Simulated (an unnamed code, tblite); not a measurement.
LaYN₂: GFN1-xTB, run from Python

These are simulated results from tblite 0.8.0, not measurements. The cell was built from a prototype and was relaxed with r2SCAN in plane waves (unnamed code). It may be hypothetical. All runs are without spin polarisation.

Space group P4/mmm (No. 123), tetragonal; conventional cell a = 3.620 Å, c = 5.116 Å, 16.76 Å³ an atom. Around Y lie 6 N at 2.56 Å; around N lie 2 Y at 2.56 Å and 4 La at 2.56 Å; around La lie 6 N at 2.56 Å; around N lie 2 La at 2.56 Å and 4 Y at 2.56 Å.

tblite solves periodic systems at the zone centre alone, so the script builds a cluster of 3×3×2 conventional cells (72 atoms), which folds in a coarse mesh of k points.

Input script:

```python
import json
from ase import Atoms
from ase.build import make_supercell
from ase.units import Bohr, GPa, Hartree
from tblite.interface import Calculator

atoms = Atoms(['Y', 'N', 'La', 'N'],
              cell=[[3.620333, -0.0, 0.0], [-0.0, 3.620333, 0.0], [0.0, 0.0, 5.11602]],
              scaled_positions=[[-0.0, -0.0, -0.0], [0.0, 0.0, 0.5], [0.5, 0.5, 0.5], [0.5, 0.5, 0.0]],
              pbc=True)
cluster = make_supercell(atoms, [[3, 0, 0], [0, 3, 0], [0, 0, 2]])
calc = Calculator('GFN1-xTB', cluster.numbers, cluster.positions / Bohr, lattice=cluster.cell[:] / Bohr, periodic=cluster.pbc)
calc.set('temperature', 0.02 / Hartree)
calc.set('max-iter', 150)
res = calc.singlepoint()
levels = res.get('orbital-energies') * Hartree
nv = round(res.get('orbital-occupations').sum() / 2)
cells = len(cluster) // len(atoms)
out = {'energy_per_cell': res.get('energy') * Hartree / cells, 'homo': levels[nv - 1], 'lumo': levels[nv],
       'stress': (-res.get('virial') * Hartree / cluster.get_volume() / GPa).tolist(), 'charges': res.get('charges')[:len(atoms)].tolist(), 'electrons': 2 * nv / cells}
json.dump(out, open('results.json', 'w'))
for key, value in out.items():
    print(key, value)
```

Command: `python run.py`.

The log:

```
------------------------------------------------------------
  cycle        total energy    energy error   density error
------------------------------------------------------------
      1     -95.15249114073  -9.4649356E+01   1.5410567E+00
      2     -592.7703192628  -4.9761783E+02   3.5076354E+00
      3     -117.1700399985   4.7560028E+02   8.9603342E-01
      4     -134.6838696518  -1.7513830E+01   7.1423323E-01
      5     -137.3215596294  -2.6376900E+00   1.2947129E+00
      6     -137.2554013665   6.6158263E-02   1.2927500E+00
      7     -198.5923518964  -6.1336951E+01   1.6342388E+00
      8     -223.4025852875  -2.4810233E+01   1.8074920E+00
      9     -236.5597034989  -1.3157118E+01   1.9395305E+00
     10     -274.1008952338  -3.7541192E+01   2.0973870E+00
     11     -184.7833830323   8.9317512E+01   1.7207947E+00
     12     -215.0922602114  -3.0308877E+01   1.7993064E+00
     13     -170.5605700175   4.4531690E+01   1.6447254E+00
     14     -152.7402543191   1.7820316E+01   1.5700985E+00
     15     -149.9652891097   2.7749652E+00   1.5446611E+00
     16     -143.1075046597   6.8577844E+00   1.3664585E+00
     17     -127.7056656987   1.5401839E+01   1.5217777E+00
     18     -163.6954481471  -3.5989782E+01   1.5633916E+00
     19     -127.8931445513   3.5802304E+01   1.1658987E+00
     20     -157.3260885015  -2.9432944E+01   1.3128218E+00
     21     -146.1661944035   1.1159894E+01   1.1116809E+00
     22     -144.0207753598   2.1454190E+00   1.1471621E+00
     23     -165.3695467631  -2.1348771E+01   1.2276145E+00
     24     -148.1648214759   1.7204725E+01   1.0255594E+00
     25     -141.0960985957   7.0687229E+00   8.3770921E-01
     26     -153.5538377516  -1.2457739E+01   8.3628850E-01
     27     -151.5143416921   2.0394961E+00   8.7371328E-01
     28     -160.4869062563  -8.9725646E+00   8.9859146E-01
     29     -156.7480356415   3.7388706E+00   8.6662563E-01
     30     -154.3690762533   2.3789594E+00   9.7783524E-01
     31     -142.1509665765   1.2218110E+01   9.3763946E-01
     32     -145.2197461837  -3.0687796E+00   1.0668035E+00
     33     -142.3668758645   2.8528703E+00   9.0099988E-01
     34     -152.3869839571  -1.0020108E+01   9.5094640E-01
     35     -139.3792345885   1.3007749E+01   7.1503733E-01
     36     -140.5494157369  -1.1701811E+00   6.4224630E-01
     37     -139.5132775040   1.0361382E+00   6.6719958E-01
     38     -141.1914977165  -1.6782202E+00   4.6009452E-01
     39     -142.4989732871  -1.3074756E+00   3.7477332E-01
     40     -143.1645600829  -6.6558680E-01   4.5028972E-01
     41     -143.1173326357   4.7227447E-02   3.9465745E-01
     42     -143.8266070148  -7.0927438E-01   4.3427072E-01
     43     -144.9380040975  -1.1113971E+00   4.5320933E-01
     44     -143.7742256817   1.1637784E+00   3.7164098E-01
     45     -143.5991431907   1.7508249E-01   3.2777117E-01
     46     -143.6089849251  -9.8417344E-03   3.2024561E-01
     47     -143.2936711922   3.1531373E-01   3.2500061E-01
     48     -143.0732742448   2.2039695E-01   3.3347467E-01
     49     -142.9941214659   7.9152779E-02   3.2198401E-01
     50     -143.3154515045  -3.2133004E-01   2.9091382E-01
[... 1 lines left out ...]
     52     -143.9234131065  -2.8675529E-01   2.5185556E-01
     53     -144.2499169348  -3.2650383E-01   2.2913690E-01
     54     -144.3265144348  -7.6597500E-02   2.2587485E-01
     55     -144.4650521912  -1.3853776E-01   2.0883700E-01
     56     -144.6395659871  -1.7451380E-01   1.8707767E-01
     57     -144.9269476032  -2.8738162E-01   1.5363107E-01
     58     -145.0040034929  -7.7055890E-02   1.4760290E-01
     59     -144.9773120912   2.6691402E-02   1.5495592E-01
     60     -144.9854693271  -8.1572359E-03   1.5230787E-01
     61     -144.9861279745  -6.5864739E-04   1.5283621E-01
     62     -144.9818241364   4.3038382E-03   1.5413021E-01
     63     -145.0748367302  -9.3012594E-02   1.3557240E-01
     64     -145.1632518797  -8.8415149E-02   1.2280844E-01
     65     -145.2067494120  -4.3497532E-02   1.1737471E-01
     66     -145.2314601916  -2.4710780E-02   1.1206885E-01
     67     -145.2451365818  -1.3676390E-02   1.0915211E-01
     68     -145.2674427090  -2.2306127E-02   1.0468567E-01
     69     -145.3070428026  -3.9600094E-02   9.5170017E-02
     70     -145.3295668024  -2.2524000E-02   8.9167585E-02
     71     -145.3540550381  -2.4488236E-02   8.1552327E-02
     72     -145.3941137363  -4.0058698E-02   6.9619801E-02
     73     -145.4166287171  -2.2514981E-02   6.1391456E-02
     74     -145.4307538255  -1.4125108E-02   5.5878906E-02
     75     -145.4396834448  -8.9296192E-03   5.2525035E-02
     76     -145.4570331634  -1.7349719E-02   4.4984355E-02
     77     -145.4617217176  -4.6885542E-03   4.1760592E-02
     78     -145.4660432633  -4.3215457E-03   4.0081419E-02
     79     -145.4689275769  -2.8843136E-03   3.8765879E-02
     80     -145.4711370313  -2.2094543E-03   3.7093457E-02
     81     -145.4750632925  -3.9262613E-03   3.4460643E-02
     82     -145.4768671060  -1.8038135E-03   3.3295220E-02
     83     -145.4782390698  -1.3719638E-03   3.1966962E-02
     84     -145.4819357396  -3.6966698E-03   2.9127458E-02
     85     -145.4839792235  -2.0434839E-03   2.7571554E-02
     86     -145.4870723936  -3.0931701E-03   2.5059792E-02
     87     -145.4902000834  -3.1276899E-03   2.2555622E-02
     88     -145.4928886671  -2.6885837E-03   1.9967167E-02
     89     -145.4954056536  -2.5169865E-03   1.8100452E-02
     90     -145.4974968749  -2.0912213E-03   1.5814688E-02
     91     -145.4992955295  -1.7986547E-03   1.3421116E-02
     92     -145.5000089984  -7.1346892E-04   1.2523496E-02
     93     -145.5003434750  -3.3447653E-04   1.2059471E-02
     94     -145.5007786727  -4.3519773E-04   1.1461094E-02
     95     -145.5010380180  -2.5934531E-04   1.0917441E-02
     96     -145.5014508190  -4.1280098E-04   1.0111312E-02
     97     -145.5019426464  -4.9182740E-04   9.0356947E-03
     98     -145.5025989928  -6.5634644E-04   7.2531105E-03
     99     -145.5028652906  -2.6629777E-04   6.4407234E-03
    100     -145.5030566470  -1.9135640E-04   5.8724937E-03
    101     -145.5031884058  -1.3175884E-04   5.4627703E-03
    102     -145.5032251503  -3.6744423E-05   5.3576502E-03
    103     -145.5033441111  -1.1896085E-04   4.9302137E-03
    104     -145.5034141354  -7.0024249E-05   4.6521888E-03
    105     -145.5035090821  -9.4946776E-05   4.2028336E-03
    106     -145.5035902330  -8.1150904E-05   3.7748386E-03
    107     -145.5037128945  -1.2266144E-04   2.9990598E-03
    108     -145.5037527945  -3.9900014E-05   2.6964696E-03
    109     -145.5037830460  -3.0251537E-05   2.4527200E-03
    110     -145.5037986729  -1.5626852E-05   2.3180414E-03
    111     -145.5038186512  -1.9978294E-05   2.1200601E-03
    112     -145.5038456377  -2.6986469E-05   1.8228234E-03
    113     -145.5038704879  -2.4850226E-05   1.5333702E-03
    114     -145.5038852952  -1.4807323E-05   1.3429919E-03
    115     -145.5038969569  -1.1661692E-05   1.1708724E-03
    116     -145.5039056443  -8.6874155E-06   1.0255799E-03
    117     -145.5039123812  -6.7368707E-06   9.0508309E-04
    118     -145.5039185882  -6.2070069E-06   7.6551093E-04
    119     -145.5039221964  -3.6082130E-06   6.6478106E-04
    120     -145.5039235054  -1.3090189E-06   6.2642795E-04
    121     -145.5039262948  -2.7894275E-06   5.2058196E-04
    122     -145.5039278378  -1.5429859E-06   4.5652129E-04
    123     -145.5039287897  -9.5184572E-07   4.0872438E-04
    124     -145.5039297101  -9.2042563E-07   3.5598780E-04
    125     -145.5039311182  -1.4080504E-06   2.5852435E-04
    126     -145.5039317001  -5.8199089E-07   2.0672149E-04
    127     -145.5039319160  -2.1581030E-07   1.8384760E-04
    128     -145.5039322321  -3.1615374E-07   1.4565113E-04
    129     -145.5039323403  -1.0820244E-07   1.2565911E-04
    130     -145.5039324470  -1.0666130E-07   1.0870887E-04
    131     -145.5039325339  -8.6929077E-08   9.1895843E-05
    132     -145.5039326027  -6.8784743E-08   7.8498213E-05
    133     -145.5039326455  -4.2771944E-08   6.8442759E-05
    134     -145.5039327270  -8.1586563E-08   4.7574333E-05
    135     -145.5039327423  -1.5262430E-08   4.2887370E-05
    136     -145.5039327514  -9.0634558E-09   3.8039858E-05
    137     -145.5039327639  -1.2572968E-08   3.1724049E-05
    138     -145.5039327757  -1.1777217E-08   2.3823325E-05
    139     -145.5039327803  -4.5783963E-09   2.0869629E-05
    140     -145.5039327808  -4.8859761E-10   2.0315879E-05
    141     -145.5039327851  -4.2653596E-09   1.6375181E-05
------------------------------------------------------------

energy_per_cell -219.96464905987034
homo -10.01909847805202
lumo -10.019098478048058
stress [[5.902364512760723, -6.804860788994151e-07, 1.7744887127683947e-06], [-6.80486079245678e-07, 5.902364509306825, 1.7746207816004263e-06], [1.7744887128506445e-06, 1.7746207815651592e-06, 8.1364
charges [0.7092890444225699, -0.7005461924367804, 0.6681793615175178, -0.6769609145730875]
electrons 16.0
```

The cycle table is in hartree for the whole cluster, and the lines after it are in eV (the energy for one cell). The printed stress is in GPa and positive in compression, and the pressure is its mean diagonal.

GFN1-xTB gives no gap at the points read. On the same cell, plane-wave PBE (unnamed code, 8×8×6 k points and the special points) gives no gap (an overlap of 0.20 eV at the points read) and r2SCAN no gap (an overlap of 0.01 eV at the points read); on shared hosts these took about 5.9 and 18 core-seconds on the 4-atom cell. Spin-orbit coupling, left out in all these runs, can cut or reorder the gap by tenths of an eV, up to about 1 eV with Pb or Bi.

The pressure on this cell is 6.6 GPa (positive in compression).

xTB was fitted mostly to molecules, and a small cluster samples few k points, so gaps, pressures and kinks along a curve can be far from a solid's.

Spin-orbit coupling is left out.
